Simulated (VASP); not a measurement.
Wanted: the native input for a VASP 6.6.1 run.

```
Task                   : single point
Functional             : PBEsol
Potentials or basis    : VASP PAW PBE potentials, release 64 (Sc_sv, Bi_d)
Cutoff                 : 520 eV
k mesh                 : 10 × 10 × 10
Occupations            : gaussian, width 0.05 eV
Spin                   : no spin polarisation
Dipole correction      : no
Further INCAR settings : ALGO = Normal; EDIFF = 1e-06; NBANDS = 20
```

The structure of ScBi lies in POSCAR:

```
ScBi
1.0
    0.0000000000      2.9844831008      2.9844831008
    2.9844831008      0.0000000000      2.9844831008
    2.9844831008      2.9844831008      0.0000000000
Sc Bi
1 1
Direct
    0.5000000000      0.5000000000      0.5000000000
    0.0000000000      0.0000000000      0.0000000000
```

The cell comes from a database or a generator and needn't be the stable form of this composition.

One way to write it, as run:

INCAR

```
PREC = Accurate
ENCUT = 520
EDIFF = 1E-6
ISMEAR = 0
SIGMA = 0.05
LREAL = False
LASPH = True
NELM = 100
ALGO = Normal
ISIF = 2
LWAVE = False
LCHARG = False
GGA = PS
NBANDS = 20
```

KPOINTS

```
Automatic mesh
0
Gamma
  10 10 10
```

Potentials or basis: VASP PAW PBE potentials, release 64 (Sc_sv, Bi_d).

Command:

```bash
$ cat potpaw_PBE.64/Sc_sv/POTCAR potpaw_PBE.64/Bi_d/POTCAR > POTCAR
$ mpirun -np 1 vasp_std > vasp.out
```

Results of the run:

```
Pressure               : -0.9 GPa
Band gap on the k mesh : none (metal or under the smearing width)
```

Caveat: the PAW data sets were made with another functional, which shifts forces and pressure a little; spin-orbit coupling is left out, which moves the levels of the heavy elements.

It took 19 s on 1 thread of Intel(R) Xeon(R) 6975P-C (Granite Rapids), on a shared host, peak memory 0.2 GiB.
